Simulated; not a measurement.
Theory: DFT PBE, scalar-relativistic, plane waves, PAW. Settings: cutoff 420 eV, Γ-centred meshes spaced at most about 0.3 Å⁻¹, and about 0.25 Å⁻¹ or finer for metals (2π included), Gaussian smearing. No spin polarisation.

Temperature and zero-point effects are left out.

Two forms of Na2Te2H were relaxed alike.

1.

```
CELL_PARAMETERS angstrom
-2.28075 3.52794 4.47832
2.28075 -3.52794 4.47832
2.28075 3.52794 -4.47832
ATOMIC_POSITIONS crystal
Na 0.79720 0.29720 0.50000
Na 0.20280 0.70280 0.50000
Te 0.77629 0.00000 0.77629
Te 0.22371 0.00000 0.22371
H 0.50000 0.00000 0.50000
```

2.

```
CELL_PARAMETERS angstrom
-2.79510 2.79510 4.02429
2.79510 -2.79510 4.02429
2.79510 2.79510 -4.02429
ATOMIC_POSITIONS crystal
Na 0.28035 0.78035 0.50000
Na 0.78035 0.28035 0.50000
Te 0.54571 0.54571 0.00000
Te 0.99597 0.99597 0.00000
H 0.21242 0.21242 0.00000
```

Question: Which would you expect to be lower, and how large is the difference?

Answer: Cell 1 is lower, by 56 meV/atom. Cell 1 has space group Immm (No. 71), 28.8 Å³/atom and no gap on its mesh; cell 2 has space group I4mm (No. 107), 25.2 Å³/atom and no gap. Counting Na or Te atoms around H (for each partner element, those within 1.25 times its shortest distance or 1.15 times the sum of covalent radii, where it is the nearest in units of that sum or under 1.3), cell 1 has H 2 and cell 2 has H 1. The lower one is the more open, so pressure narrows the difference. Both come from invented guesses. The lowest form computed isn't among them: it has space group P-1 (No. 2), 27.1 Å³/atom and lies 55 meV/atom below the best shown.

These runs have no spin–orbit coupling, which can matter for Te. In Immm, I4mm an odd number of electrons in the primitive cell allows no gap without spin; a larger cell or a magnetic state could open one. With hydrogen, zero-point motion can shift such differences by 10 meV/atom or more. Cells relaxed within their symmetry can be saddle points. Some structure types and database cells were kept out of the candidates from the start, so a known form may be missing.
